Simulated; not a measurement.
All numbers below come from DFT PBE, scalar-relativistic, plane waves, PAW. All cells share a 420 eV cutoff and Γ-centred k meshes spaced at most about 0.3 Å⁻¹ (about 0.25 or finer for metals, 2π included). Spin is collinear in cells that carry moments; the others ran without spin or lost their moments.

Temperature and zero-point effects are left out.

Compare these two cells of Sc2InN3, each relaxed at this level.

A. (no moments)

```cif
data_structure
_symmetry_space_group_name_H-M 'R-3m:H'
_symmetry_Int_Tables_number 166
_cell_length_a 5.8990
_cell_length_b 5.8990
_cell_length_c 9.2549
_cell_angle_alpha 90.000
_cell_angle_beta 90.000
_cell_angle_gamma 120.000
_cell_volume 278.91
loop_
_atom_site_label
_atom_site_type_symbol
_atom_site_symmetry_multiplicity
_atom_site_Wyckoff_symbol
_atom_site_fract_x
_atom_site_fract_y
_atom_site_fract_z
_atom_site_occupancy
Sc1 Sc 6 c 0.33333 0.66667 0.37460 1
In1 In 3 a 0.00000 0.00000 0.00000 1
N1 N 9 d 0.83333 0.16667 0.16667 1
```

B. (parallel moments up to 0.5 μB)

```cif
data_structure
_symmetry_space_group_name_H-M 'P6/mmm'
_symmetry_Int_Tables_number 191
_cell_length_a 5.6876
_cell_length_b 5.6876
_cell_length_c 2.9855
_cell_angle_alpha 90.000
_cell_angle_beta 90.000
_cell_angle_gamma 120.000
_cell_volume 83.64
loop_
_atom_site_label
_atom_site_type_symbol
_atom_site_symmetry_multiplicity
_atom_site_Wyckoff_symbol
_atom_site_fract_x
_atom_site_fract_y
_atom_site_fract_z
_atom_site_occupancy
Sc1 Sc 2 c 0.33333 0.66667 0.00000 1
In1 In 1 a 0.00000 0.00000 0.00000 1
N1 N 3 g 0.50000 0.00000 0.50000 1
```

Question: Which is lower in energy, and by how much?

Answer: B is lower, by 133 meV/atom. A has space group R-3m (No. 166), 15.5 Å³/atom and no gap on its mesh; B has space group P6/mmm (No. 191), 13.9 Å³/atom and no gap. Counting N atoms around In and Sc (those within 1.25 times the shortest such distance or 1.15 times the sum of covalent radii; the shortest distance is added where it is long for a bond), A has Sc 3, In 6 and B has Sc 6, In 12 from 3.2 Å. Their magnetic states differ too, which can make part of the margin. The denser one is the lower, and pressure would at first widen the difference. Both come from invented guesses. The lowest form computed isn't among them: it has Sc and In ordered on rock salt sites, space group P-3m1 (No. 164), 12.0 Å³/atom and lies 0.65 eV/atom below the best shown.

The magnetic state reached may not be the lowest. Cells relaxed within their symmetry can be saddle points. Some candidate types were left out of the draw beforehand, so a known form may be missing.
